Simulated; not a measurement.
SnFCl as a Janus 1T monolayer was relaxed with 5 functionals in a plane-wave code, cell and atoms free, the symmetry of the start kept (meshes: PBE 12×12×1, r2SCAN 6×6×1, PBEsol 6×6×1, LDA 6×6×1, HSE06 6×6×1). Simulation only: spin-unpolarised, and no claim that this is the phase found in nature.

The LDA result:
```
Sn F Cl
1.0
     3.92379    0.00000    0.00000
    -1.96189    3.39810    0.00000
     0.00000    0.00000   28.83815
Sn F Cl
1 1 1
Direct
  0.00000 0.00000 0.32279
  0.33333 0.66667 0.34756
  0.66667 0.33333 0.26591
```
The sheet repeats along a and b alone.

In-plane lattice: a = 3.924 Å, b = 3.924 Å, γ = 120.0°; thickness between the outer nuclei 2.35 Å. Around Sn lie 3 F at 2.38 Å and 3 Cl at 2.80 Å; around F lie 3 Sn at 2.38 Å; around Cl lie 3 Sn at 2.80 Å.

Q: What lattice does r2SCAN give?

A: a = 4.026 Å; the area differs by +5.3 % from LDA's. Around Sn lie 3 F at 2.42 Å and 3 Cl at 2.84 Å; around F lie 3 Sn at 2.42 Å; around Cl lie 3 Sn at 2.84 Å.

Q: What lattice does HSE06 give?

A: a = 4.036 Å; the area differs by +5.8 % from LDA's. Sn is surrounded by 3 F at 2.44 Å and 3 Cl at 2.84 Å; F is surrounded by 3 Sn at 2.44 Å; Cl is surrounded by 3 Sn at 2.84 Å.

Q: Held at the r2SCAN cell, what mean stress do LDA and PBE find, and does its sign point to their own minimum?

A: Yes. LDA -1.60 N/m, and its relaxed area is -5.0 % from r2SCAN's; PBE +0.89 N/m, and its relaxed area is +1.0 % from r2SCAN's. Compression counts positive, so a positive stress asks for a larger cell.

Wall times with 3 atoms in the input: LDA single point, 2.7 s; PBE band structure, 3.4 s; LDA relaxation, 5.7 s; PBEsol relaxation, 7.5 s; r2SCAN relaxation, 11 s; PBE relaxation, 27 s; HSE06 relaxation, 3.6 min. They ran on 4 threads of Intel Xeon 6975P-C (Granite Rapids). Each time covers all that its run computed. The hosts were shared, and the program was a development build.
